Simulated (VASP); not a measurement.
# Te under strain, part 2 of 4

How do the gap and the pressure of Te answer to a change of volume or shape? All runs use PBEsol. Left out of this account: 1 further run (fields: a reference on another mesh). The start is a cell from a database of measured crystal structures.

VASP 6.6.1; PBEsol; plane waves and PAW (Te).

Still holding for the runs below: Spin-orbit coupling is off here; with elements this heavy it splits and shifts levels by tenths of an eV or more.

So far, least gap on mesh and path (eV): step 2 (bands, cell as listed) 0.0779; step 3 (cell volume +4.0 %) 0.0831.

## (4) Bands, volume times 1.08

The cell is expanded evenly, with fractional positions held.

Contents of INCAR:

```
SYSTEM = Te
PREC = Accurate
ENCUT = 400
EDIFF = 1E-06
NELM = 100
ISMEAR = -1
SIGMA = 0.05
LREAL = .FALSE.
ALGO = Normal
GGA = PS
NBANDS = 22
LORBIT = 11
LWAVE = .FALSE.
LCHARG = .FALSE.
KPAR = 4
```

Contents of POSCAR:

```
Te
1.0
    4.5730228737      0.0000000000      0.0000000000
   -2.2865114369      3.9603539807      0.0000000000
    0.0000000000      0.0000000000      6.0830684327
Te
3
Direct
    0.2633000000      0.0000000000      0.3333333333
    0.0000000000      0.2633000000      0.6666666667
    0.7367000000      0.7367000000      0.0000000000
```

Contents of KPOINTS:

```
Automatic mesh
0
Gamma
6 6 4
0 0 0
```

Contents of KPOINTS_OPT:

```
Line mode
16
Line-mode
Reciprocal
  0.00000000   0.00000000   0.00000000 GAMMA
  0.50000000   0.00000000   0.00000000 M

  0.50000000   0.00000000   0.00000000 M
  0.33333333   0.33333333   0.00000000 K

  0.33333333   0.33333333   0.00000000 K
  0.00000000   0.00000000   0.00000000 GAMMA

  0.00000000   0.00000000   0.00000000 GAMMA
  0.00000000   0.00000000   0.50000000 A

  0.00000000   0.00000000   0.50000000 A
  0.50000000   0.00000000   0.50000000 L

  0.50000000   0.00000000   0.50000000 L
  0.33333333   0.33333333   0.50000000 H

  0.33333333   0.33333333   0.50000000 H
  0.00000000   0.00000000   0.50000000 A

  0.50000000   0.00000000   0.50000000 L
  0.50000000   0.00000000   0.00000000 M

  0.33333333   0.33333333   0.00000000 K
  0.33333333   0.33333333   0.50000000 H
```

Potentials, in the order of the species: Te (PBE family, release 64).

On the command line:

```sh
$ mpirun -np 4 vasp_std
```

Log:

```text
[... set-up lines as in an earlier step ...]
 entering main loop
       N       E                     dE             d eps       ncg     rms          rms(c)
DAV:   1     0.577260978044E+02    0.57726E+02   -0.53166E+03  1056   0.527E+02
DAV:   2    -0.648424680370E+01   -0.64210E+02   -0.61178E+02  1368   0.101E+02
DAV:   3    -0.103913584502E+02   -0.39071E+01   -0.38765E+01  1292   0.254E+01
DAV:   4    -0.104664917680E+02   -0.75133E-01   -0.75124E-01  1382   0.409E+00
DAV:   5    -0.104677390631E+02   -0.12473E-02   -0.12473E-02  1334   0.468E-01    0.109E+01
DAV:   6    -0.104318933053E+02    0.35846E-01   -0.17030E-02  1248   0.599E-01    0.695E+00
DAV:   7    -0.104205464688E+02    0.11347E-01   -0.43323E-02  1272   0.883E-01    0.351E-01
DAV:   8    -0.104193414244E+02    0.12050E-02   -0.66557E-03  1206   0.363E-01    0.142E-01
DAV:   9    -0.104193748784E+02   -0.33454E-04   -0.25969E-04  1302   0.787E-02    0.566E-02
DAV:  10    -0.104193741740E+02    0.70440E-06   -0.21755E-05  1292   0.211E-02    0.103E-02
DAV:  11    -0.104193738099E+02    0.36405E-06   -0.12112E-06   932   0.562E-03
   1 F= -.10419374E+02 E0= -.10418306E+02  d E =-.213619E-02
 Start KPOINTS_OPT (optional k-point list driver)
k-point batch [1-24\144]
       N       E                     dE             ncg
DAV:   1     0.140236795498E+04   -0.53808E+04     1056
DAV:   2    -0.118767264225E+03   -0.15211E+04     1396
DAV:   3    -0.216287742340E+03   -0.97520E+02     1296
DAV:   4    -0.218190983043E+03   -0.19032E+01     1412
DAV:   5    -0.218221272134E+03   -0.30289E-01     1362
DAV:   6    -0.218222584969E+03   -0.13128E-02     1470
DAV:   7    -0.218222601231E+03   -0.16262E-04     1244
DAV:   8    -0.218222602071E+03   -0.83975E-06      956
[...]
k-point batch [121-144\144]
       N       E                     dE             ncg
DAV:   1     0.127150951442E+04   -0.97678E+04     1056
DAV:   2    -0.217983530681E+03   -0.14895E+04     1374
DAV:   3    -0.303511201651E+03   -0.85528E+02     1326
DAV:   4    -0.305268691549E+03   -0.17575E+01     1524
DAV:   5    -0.305274516631E+03   -0.58251E-02     1352
DAV:   6    -0.305274667500E+03   -0.15087E-03     1512
DAV:   7    -0.305274669029E+03   -0.15289E-05     1176
DAV:   8    -0.305274669113E+03   -0.84503E-07      974
```

The job ended after 30 s (4 MPI ranks of Intel Xeon Platinum 8259CL at 2.50GHz (Skylake/Cascade Lake), shared host; peak memory 0.84 GiB).

OUTCAR, selected parts (step 4):

```text
  LATTYP: Found a hexagonal cell.
 ALAT       =     4.5730228737
 C/A-ratio  =     1.3302073050

 Found     24 irreducible k-points:

   ENCUT  =  400.0 eV  29.40 Ry    5.42 a.u.   7.46  7.46  9.92*2*pi/ulx,y,z

   NELECT =      18.0000    total number of electrons

 E-fermi :   4.8910

 k-point     1 :       0.0000    0.0000    0.0000
  band No.  band energies     occupation
    ...
      5       2.1688      2.00000
      6       2.1688      2.00000
      7       3.3796      2.00000
      8       3.3796      2.00000
      9       4.2232      2.00000
     10       5.7884      0.00000
     11       5.7884      0.00000
     12       6.4208      0.00000
     13       9.8596      0.00000
     14       9.8596      0.00000
    ...

 k-point     2 :       0.1667    0.0000    0.0000
  band No.  band energies     occupation
    ...
      5       1.5894      2.00000
      6       2.0024      2.00000
      7       3.6711      2.00000
      8       4.0217      2.00000
      9       4.1860      2.00000
     10       5.6170      0.00000
     11       5.7299      0.00000
     12       6.3295      0.00000
     13       9.3649      0.00000
     14       9.8609      0.00000
    ...

  Total       -2.1305718     -2.1305718     -2.8967939      0.0000000     -0.0000000      0.0000000
  in kB      -30.9846550    -30.9846550    -42.1277334      0.0000000     -0.0000000      0.0000000
  external PRESSURE =     -34.6990145 kB  Pullay stress =       0.0000000 kB

  energy-cutoff  :      400.00
  volume of cell :      110.17
      direct lattice vectors                 reciprocal lattice vectors
     4.573022874  0.000000000  0.000000000     0.218673737  0.126251341  0.000000000
    -2.286511437  3.960353981  0.000000000     0.000000000  0.252502682  0.000000000
     0.000000000  0.000000000  6.083068433     0.000000000  0.000000000  0.164390720

 POSITION                                       TOTAL-FORCE (eV/Angst)
 -----------------------------------------------------------------------------------
      1.20408      0.00000      2.02769        -0.141266      0.000000      0.000000
     -0.60204      1.04276      4.05538         0.070633     -0.122340     -0.000000
      1.68447      2.91759      0.00000         0.070633      0.122340     -0.000000
 -----------------------------------------------------------------------------------
    total drift:                               -0.000001     -0.000001      0.000000

  FREE ENERGIE OF THE ION-ELECTRON SYSTEM (eV)
  ---------------------------------------------------
  free  energy   TOTEN  =       -10.4193738099 eV

  energy  without entropy=      -10.4172376173  energy(sigma->0) =      -10.41830571

 total charge
# of ion       s       p       d       tot
------------------------------------------
    1        1.432   1.789   0.035   3.256
    2        1.432   1.789   0.035   3.256
    3        1.432   1.789   0.035   3.256
--------------------------------------------------
tot          4.295   5.368   0.105   9.769

[... 5 parts as in an earlier step ...]

[... 6 further parts left out ...]
```

This step gave:

```yaml
scf_cycles: 11
free_energy_toten: -10.42 eV
energy_at_zero_smearing: -10.42 eV
fermi_energy: 4.891 eV
pressure: -3.470 GPa
least_gap_on_mesh_and_path: 0.08880 eV
least_direct_gap_on_mesh_and_path: 0.125 eV
```

The electronic bands at the labelled points (eV, zero at the valence-band top; v1 is the highest filled band, c1 the lowest empty one):

```tsv
point	v4	v3	v2	v1	c1	c2	c3	c4
Γ	-2.67	-1.46	-1.46	-0.62	0.95	0.95	1.58	5.02
0.53 of the way	-3.10	-1.55	-0.94	-0.71	0.86	1.05	1.95	3.92
M	-3.20	-3.14	-0.98	-0.76	0.87	0.99	3.23	3.36
0.53 of the way	-3.06	-3.00	-1.83	-1.72	1.77	2.07	3.17	3.99
K	-2.77	-2.77	-2.66	-2.31	2.62	2.62	2.92	4.91
0.47 of the way	-2.83	-1.72	-1.37	-1.30	1.52	1.55	1.93	4.37
Γ	-2.67	-1.46	-1.46	-0.62	0.95	0.95	1.58	5.02
0.47 of the way	-2.34	-1.36	-1.30	-0.67	0.70	0.76	1.14	4.59
A	-2.43	-1.15	-0.93	-0.93	0.56	0.56	0.57	4.21
0.47 of the way	-2.85	-1.78	-1.62	-1.21	1.16	1.63	2.02	4.62
L	-3.38	-2.14	-1.81	-0.22	0.74	1.81	2.39	4.60
0.53 of the way	-4.05	-1.24	-1.11	-0.12	0.66	1.48	1.92	5.02
H	-4.52	-0.91	-0.04	-0.04	0.09	1.38	1.38	5.85
0.53 of the way	-3.29	-1.74	-1.56	-0.73	0.75	1.94	2.10	4.74
A	-2.43	-1.15	-0.93	-0.93	0.56	0.56	0.57	4.21
jump to L	-3.38	-2.14	-1.81	-0.22	0.74	1.81	2.39	4.60
0.53 of the way	-3.25	-1.96	-1.51	-1.22	1.14	1.73	2.53	3.82
M	-3.20	-3.14	-0.98	-0.76	0.87	0.99	3.23	3.36
jump to K	-2.77	-2.77	-2.66	-2.31	2.62	2.62	2.92	4.91
0.47 of the way	-3.69	-2.40	-1.50	-1.05	1.68	2.30	2.36	5.30
H	-4.52	-0.91	-0.04	-0.04	0.09	1.38	1.38	5.85
```

Force by atom:

```tsv
atom	x (eV/Å)	y (eV/Å)	z (eV/Å)	size
Te1	-0.141	0.000	0.000	0.141
Te2	0.071	-0.122	0.000	0.141
Te3	0.071	0.122	0.000	0.141
```

The gap is 0.09 eV, indirect. So small a gap away from the labelled points may be a crossing that the sampling misses. That is +0.01 eV from the cell as listed. The pressure is -3.47 GPa.

## (5) Bands, sheared, principal strains -1.9, +0.2, +1.7 %

The cell is sheared at fixed volume, which lowers its symmetry.

INCAR is that of step 4.

Contents of POSCAR:

```
Te
1.0
    4.4144150000      0.0451840000      0.0313910000
   -2.1680770000      3.8180830000     -0.0192710000
    0.0417570000     -0.0054920000      6.0175920000
Te
3
Direct
    0.2633000000      0.0000000000      0.3333333333
    0.0000000000      0.2633000000      0.6666666667
    0.7367000000      0.7367000000      0.0000000000
```

KPOINTS is that of step 4.

Contents of KPOINTS_OPT:

```
Line mode
16
Line-mode
Reciprocal
  0.00000000   0.00000000   0.50000000 X
  0.00000000   0.00000000   0.00000000 GAMMA

  0.00000000   0.00000000   0.00000000 GAMMA
  0.00000000  -0.50000000   0.00000000 Y

  0.00000000  -0.50000000   0.50000000 L
  0.00000000   0.00000000   0.00000000 GAMMA

  0.00000000   0.00000000   0.00000000 GAMMA
  0.50000000   0.00000000   0.00000000 Z

  0.50000000   0.00000000   0.50000000 N
  0.00000000   0.00000000   0.00000000 GAMMA

  0.00000000   0.00000000   0.00000000 GAMMA
  0.50000000  -0.50000000   0.00000000 M

  0.50000000  -0.50000000   0.50000000 R
  0.00000000   0.00000000   0.00000000 GAMMA
```

On the command line:

```sh
$ mpirun -np 4 vasp_std
```

Log:

```text
[... set-up lines as in an earlier step ...]
 entering main loop
       N       E                     dE             d eps       ncg     rms          rms(c)
DAV:   1     0.574448578279E+02    0.57445E+02   -0.53267E+03  3344   0.529E+02
DAV:   2    -0.667873344872E+01   -0.64124E+02   -0.60687E+02  4254   0.103E+02
DAV:   3    -0.104855647700E+02   -0.38068E+01   -0.37752E+01  4194   0.255E+01
DAV:   4    -0.105552409064E+02   -0.69676E-01   -0.69666E-01  4296   0.401E+00
DAV:   5    -0.105562654795E+02   -0.10246E-02   -0.10246E-02  4276   0.430E-01    0.126E+01
DAV:   6    -0.105240469001E+02    0.32219E-01   -0.14830E-02  3890   0.573E-01    0.795E+00
DAV:   7    -0.105138058345E+02    0.10241E-01   -0.36761E-02  4106   0.827E-01    0.307E-01
DAV:   8    -0.105128482913E+02    0.95754E-03   -0.60676E-03  3806   0.345E-01    0.136E-01
DAV:   9    -0.105128676088E+02   -0.19317E-04   -0.20280E-04  4182   0.677E-02    0.921E-02
DAV:  10    -0.105128727428E+02   -0.51340E-05   -0.14117E-05  4008   0.192E-02    0.240E-02
DAV:  11    -0.105128703568E+02    0.23860E-05   -0.44096E-06  4154   0.994E-03    0.440E-03
DAV:  12    -0.105128704242E+02   -0.67418E-07   -0.38152E-07  2302   0.295E-03
   1 F= -.10512870E+02 E0= -.10511685E+02  d E =-.236985E-02
 Start KPOINTS_OPT (optional k-point list driver)
k-point batch [1-76\112]
       N       E                     dE             ncg
DAV:   1     0.588316720770E+04   -0.10103E+05     3344
DAV:   2     0.799088534384E+03   -0.50841E+04     4288
DAV:   3     0.459952238730E+03   -0.33914E+03     4058
DAV:   4     0.454019792538E+03   -0.59324E+01     4134
DAV:   5     0.453898426883E+03   -0.12137E+00     4134
DAV:   6     0.453893358575E+03   -0.50683E-02     4468
DAV:   7     0.453893301140E+03   -0.57435E-04     3930
DAV:   8     0.453893298673E+03   -0.24675E-05     2856
DAV:   9     0.453893298561E+03   -0.11141E-06     2626
k-point batch [77-112\112]
       N       E                     dE             ncg
DAV:   1     0.123844907461E+05   -0.50779E+04     1584
DAV:   2     0.100160679820E+05   -0.23684E+04     2056
DAV:   3     0.985353713322E+04   -0.16253E+03     1898
DAV:   4     0.985068935371E+04   -0.28478E+01     1892
DAV:   5     0.985062735538E+04   -0.61998E-01     2002
DAV:   6     0.985062490102E+04   -0.24544E-02     2092
DAV:   7     0.985062489468E+04   -0.63446E-05     1878
DAV:   8     0.985062489459E+04   -0.87141E-07     1278
```

It took 38 s on 4 MPI ranks; peak memory 1.1 GiB.

From OUTCAR (step 5):

```text
   k-points           NKPTS =     76   k-points in BZ     NKDIM =     76   number of bands    NBANDS=     22

   ENCUT  =  400.0 eV  29.40 Ry    5.42 a.u.   7.20  7.16  9.81*2*pi/ulx,y,z

   NELECT =      18.0000    total number of electrons

 E-fermi :   5.7931

 k-point     1 :       0.0000    0.0000    0.0000
  band No.  band energies     occupation
    ...
      5       3.0249      2.00000
      6       3.0390      2.00000
      7       4.1853      2.00000
      8       4.1863      2.00000
      9       5.0901      2.00000
     10       6.6567      0.00000
     11       6.8250      0.00000
     12       7.5530      0.00000
     13      10.5957      0.00000
     14      10.6236      0.00000
    ...

  Total       -0.2796668     -0.4665046     -0.4392502     -0.4471596      0.1491332     -0.7285160
  in kB       -4.3925354     -7.3270682     -6.8990013     -7.0232289      2.3423335    -11.4423006
  external PRESSURE =      -6.2062016 kB  Pullay stress =       0.0000000 kB

 POSITION                                       TOTAL-FORCE (eV/Angst)
 -----------------------------------------------------------------------------------
      1.17623      0.01007      2.01413         0.269977     -0.101352     -0.170504
     -0.54302      1.00164      4.00665        -0.222633      0.248399      0.114720
      1.65488      2.84607      0.00893        -0.047344     -0.147046      0.055784
 -----------------------------------------------------------------------------------
    total drift:                                0.000004      0.000010      0.000004

  FREE ENERGIE OF THE ION-ELECTRON SYSTEM (eV)
  ---------------------------------------------------
  free  energy   TOTEN  =       -10.5128704242 eV

  energy  without entropy=      -10.5105005733  energy(sigma->0) =      -10.51168550

[... 1 part as in an earlier step ...]

[... 14 further parts left out ...]
```

The path and its labels are those of the sheared lattice, so a letter need not mean the same point as in the unstrained cell.

This step gave:

* SCF cycles: 12
* irreducible k-points: 76
* symmetry operations: 1
* free energy (TOTEN): -10.51 eV
* energy at zero smearing: -10.51 eV
* Fermi energy: 5.793 eV
* pressure: -0.6206 GPa
* least gap on mesh and path: 0.03310 eV
* least direct gap on mesh and path: 0.03310 eV
* valence top at k: 0.3333, 0.3333, 0.5

The electronic bands at the labelled points (eV, zero at the valence-band top; v1 is the highest filled band, c1 the lowest empty one):

```tsv
point	v4	v3	v2	v1	c1	c2	c3	c4
X	-2.55	-1.29	-1.00	-0.89	0.46	0.57	0.79	3.91
0.53 of the way	-2.41	-1.45	-1.39	-0.72	0.66	0.81	1.33	4.34
Γ	-2.73	-1.58	-1.58	-0.68	0.89	1.06	1.79	4.83
0.53 of the way	-3.31	-1.76	-1.00	-0.74	0.84	1.20	2.14	3.69
Y	-3.55	-3.44	-1.11	-0.78	0.84	1.07	2.96	3.65
jump to L	-3.59	-2.37	-2.03	-0.32	0.61	1.82	2.61	4.43
0.53 of the way	-2.91	-2.45	-1.71	-1.16	1.22	1.99	2.42	4.67
Γ	-2.73	-1.58	-1.58	-0.68	0.89	1.06	1.79	4.83
0.47 of the way	-3.20	-1.52	-1.00	-0.75	0.91	1.20	1.83	3.91
Z	-3.56	-3.43	-1.07	-0.77	0.92	1.09	2.98	3.55
jump to N	-3.58	-2.34	-2.00	-0.35	0.55	1.86	2.63	4.47
0.47 of the way	-2.91	-2.71	-1.82	-1.26	1.38	2.14	2.63	4.65
Γ	-2.73	-1.58	-1.58	-0.68	0.89	1.06	1.79	4.83
0.47 of the way	-3.26	-1.33	-0.97	-0.78	0.80	1.02	1.93	3.87
M	-3.52	-3.50	-1.15	-0.88	0.77	0.93	2.90	3.85
jump to R	-3.67	-2.42	-2.11	-0.26	0.72	1.84	2.51	4.37
0.47 of the way	-3.17	-1.44	-1.36	-0.27	0.63	1.36	1.46	3.59
Γ	-2.73	-1.58	-1.58	-0.68	0.89	1.06	1.79	4.83
```

Force by atom:

```tsv
atom	x (eV/Å)	y (eV/Å)	z (eV/Å)	size
Te1	0.270	-0.101	-0.171	0.335
Te2	-0.223	0.248	0.115	0.353
Te3	-0.047	-0.147	0.056	0.164
```

The gap is 0.03 eV, direct. So small a gap away from the labelled points may be a crossing that the sampling misses. The path differs from that of the listed cell and a band edge lies off the zone's corner points, so the two gaps may rest on unlike samples. A gap this small is not resolved here. The pressure is -0.62 GPa, and the symmetry operations fall from 6 to 1.

(Part 2 of 4 ends here.)

[Lines on the potential files, build, host, timing and source positions are cut from VASP's logs without a mark.]

[Logs are printed without paths, hosts, clocks, repeated set-up lines and the standing remarks that a program may print on its own settings, such as how far it seeks lower states.]

[Hosts, paths, dates, database ids (printed as entryN), source tags and the programs' standing remarks are cut or masked in the printed files.]

[A measured line is paired with the nearest computed mode of its activity, which favours agreement.]

[In band tables of VASP the shares of atoms and orbitals are scaled to a sum of 1 inside the atoms' spheres.]
